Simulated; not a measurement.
**LaAs (rocksalt): equation of state and elastic constants**

One table from this session's results is given with a row withheld; the runs are named, their logs left out.

Method: DFT r²SCAN, scalar-relativistic, plane waves, PAW.

## The structure to begin with

The structure is cubic, space group Fm-3m (No. 225). The conventional cell has a = 6.198 Å, b = 6.198 Å, c = 6.198 Å, α = 90.00°, β = 90.00°, γ = 90.00°. La (site symmetry m-3m) is surrounded by 6 As at 3.10 Å. As (site symmetry m-3m) has 6 La at 3.10 Å as nearest neighbours.

As a file:

```xyz
2
Lattice="0.0000 3.0992 3.0992 3.0992 0.0000 3.0992 3.0992 3.0992 0.0000" Properties=species:S:1:pos:R:3 pbc="T T T"
La    3.0992    3.0992    3.0992
As    0.0000    0.0000    0.0000
```

This cell comes from an earlier session at r²SCAN: 29.768 Å³/atom at 0.10 GPa, on a 10×10×10 mesh.

Volume factors to run: 0.980, 1.020, 0.960, 1.040, 1.070.

The first run:

Contents of input.yaml:

```yaml
crystal:
  lattice:
    - [0.0, 3.0784041805, 3.0784041805]
    - [3.0784041805, 0.0, 3.0784041805]
    - [3.0784041805, 3.0784041805, 0.0]
  atoms:
    - { symbol: La, position: [0.5, 0.5, 0.5] }
    - { symbol: As, position: [0.0, 0.0, 0.0] }
basis:
  ecutwfc: 500
  ecutrho_ratio: 4
kpoints:
  mp_grid: { grid: [10, 10, 10] }
hamiltonian:
  xc: r2scan
scf:
  occupations: { method: gaussian, width: 0.05 }
output:
  forces: true
  stress: true
  eigenvalues: true
```

Among the steps run: Scaling the volume by 0.980; Volume × 1.020; Volume × 0.960; At 1.040 of the relaxed volume; Scaling the volume by 1.070.

One table of the session follows, with a row left open; its other results are not shown here.

It belongs to the step «The fit». 

```
volume (Å³/atom)  energy (meV/atom)  pressure (GPa)
          28.577              11.90            3.20
          29.173                  ?               ?
          29.768               0.00            0.10
          30.363               2.11           -1.23
          30.959               8.93           -2.43
          31.852              27.02           -4.02
```

Estimate the missing values for volume (Å³/atom) = 29.173.

Worked estimate for «energy (meV/atom)». A straight line through the neighbours (28.577, 11.90) and (29.768, 0.00) gives 11.90 + (0.00 − 11.90) × (29.173 − 28.577) / (29.768 − 28.577) = 5.95; a parabola fitted to 3 rows on both sides gives 3.26.

As computed: energy (meV/atom): 3.08; pressure (GPa): 1.57. In «energy (meV/atom)» the line misses by +2.87 and the parabola by +0.18.

Wall times with 2 atoms in the input, where recorded: r2SCAN single point (6 runs), 1.2 to 6.2 s each on 2 threads of AMD EPYC 9R45 (Zen 5); r2SCAN elastic-constant run, 93 s on 2 threads (processor not recorded). This isn't a like-for-like benchmark. Some hosts were shared, so the times are rough. The program was a development build.
